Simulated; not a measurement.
Two states of CoP

```yaml
crystal:
  lattice:
    - [4.90050, 2.45025, 2.45025]
    - [2.45025, 4.90050, 2.45025]
    - [2.45025, 2.45025, 4.90050]
  atoms:
    - { symbol: Co, position: [0.00000, 0.00000, 0.00000] }
    - { symbol: Co, position: [0.50000, 0.50000, 0.50000] }
    - { symbol: P, position: [0.25000, 0.25000, 0.25000] }
    - { symbol: P, position: [0.75000, 0.75000, 0.75000] }
```

The numbers come from plane-wave PAW DFT: PBE, with U_eff = 2.76 eV on Co d (all-electron-ortho-atomic projectors), 420 eV, 6×6×6 Γ-centred k points, fermi-dirac occupations (width 0.1 eV). Nothing was relaxed.

State A: Co1 up, Co2 up (collinear spin). State B: Co1 up, Co2 down (collinear spin).

Question: Compare the two self-consistent states.

Answer: State A is lower by 43.6 meV an atom at zero smearing; in free energy at this smearing B lies +38.8 meV an atom from A.

```csv
state,free energy (meV/atom),largest moment in a small sphere (μB),net moment (μB/cell),gap on mesh (eV),pressure (GPa),largest force (eV/Å)
A,0.0,1.87,3.71,metal,-4.9,0.00
B,38.8,1.59,0.00,metal,-6.5,0.13
```

Origin: a known structure type with other elements, at an estimated volume, so it need not be a known compound. Caveats: the k mesh is coarse if the cell is a metal.

Cost: of two timed runs behind this (inputs of 4 atoms), the shorter took 33 s of wall time and the longer 79 s, on one thread (processor not recorded). The program was a development build.
